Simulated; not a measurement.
**GeSe2: a single-point run**

Wanted: a converged single-point run for GeSe2, and a check of what comes out. The structure is shown as the input types it. The cell is built on a prototype (CdI2 type) and needn't be the phase found in nature.

Program: an electronic-structure code. Level of theory: density functional or hybrid calculation with the settings of its input, plane waves (as first typed). These are calculated values, not measurements.

5 further runs of the same task are left out: 5 that didn't finish.

### 1 The starting structure

The structure is trigonal, space group P-3m1 (No. 164). Conventional cell: a = 3.598 Å, b = 3.598 Å, c = 6.146 Å, α = 90.00°, β = 90.00°, γ = 120.00°. Ge (site symmetry -3m) is surrounded by 6 Se at 2.56 Å. Se (site symmetry 3m) has 3 Ge at 2.56 Å as nearest neighbours.

As a file:

```cif
data_structure
_symmetry_space_group_name_H-M 'P-3m1'
_symmetry_Int_Tables_number 164
_cell_length_a 3.5983
_cell_length_b 3.5983
_cell_length_c 6.1462
_cell_angle_alpha 90.000
_cell_angle_beta 90.000
_cell_angle_gamma 120.000
_cell_volume 68.92
loop_
_atom_site_label
_atom_site_type_symbol
_atom_site_symmetry_multiplicity
_atom_site_Wyckoff_symbol
_atom_site_fract_x
_atom_site_fract_y
_atom_site_fract_z
_atom_site_occupancy
Ge1 Ge 1 a 0.00000 0.00000 0.00000 1
Se1 Se 2 d 0.33333 0.66667 0.24238 1
```

### 2 Input and run

File input.yaml:

```yaml
crystal:
  lattice:
    - [3.5983186786, 0.0, 0.0]
    - [-1.7991593393, 3.1162353866, 0.0]
    - [0.0, 0.0, 6.1461566117]
  atoms:
    - { symbol: Ge, position: [0.0, 0.0, 0.0] }
    - { symbol: Se, position: [0.3333333333, 0.6666666667, 0.2423790611] }
    - { symbol: Se, position: [0.6666666667, 0.3333333333, 0.7576209389] }
kpoints:
  mp_grid: { grid: [6, 6, 2] }
hamiltonian:
  xc: hse06
scf:
  occupations: { method: fermi_dirac, width: 0.02 }
  n_extra_bands: 4
  max_iter: 5
output:
  forces: true
  stress: true
  eigenvalues: true
```

Started as:

```bash
$ dft run input.yaml --threads 4 --pin off --max-ram 3686MiB --backend cpu --events-out ev --progress --plain --runs-dir out
```

Q: Will this input give a usable result? If not, why, and what should change?

After 5 cycles the loop was ended unconverged. The density residual dr2 fell from 0.0138 to 4.7e-7 eV (threshold 1.0e-7) and was still falling. Its last energy is not a result.

Look at the input: scf.max_iter is 5. The limit on iterations ended the loop before it was done.

Fix: delete scf.max_iter (the default then holds).

Time and hardware: of two timed runs behind this (inputs of 3 atoms; 1 unconverged or failed), the shorter lasted 3.5 s of wall time and the longer 35 s, on 4 threads (processor not recorded). The program was a development build.
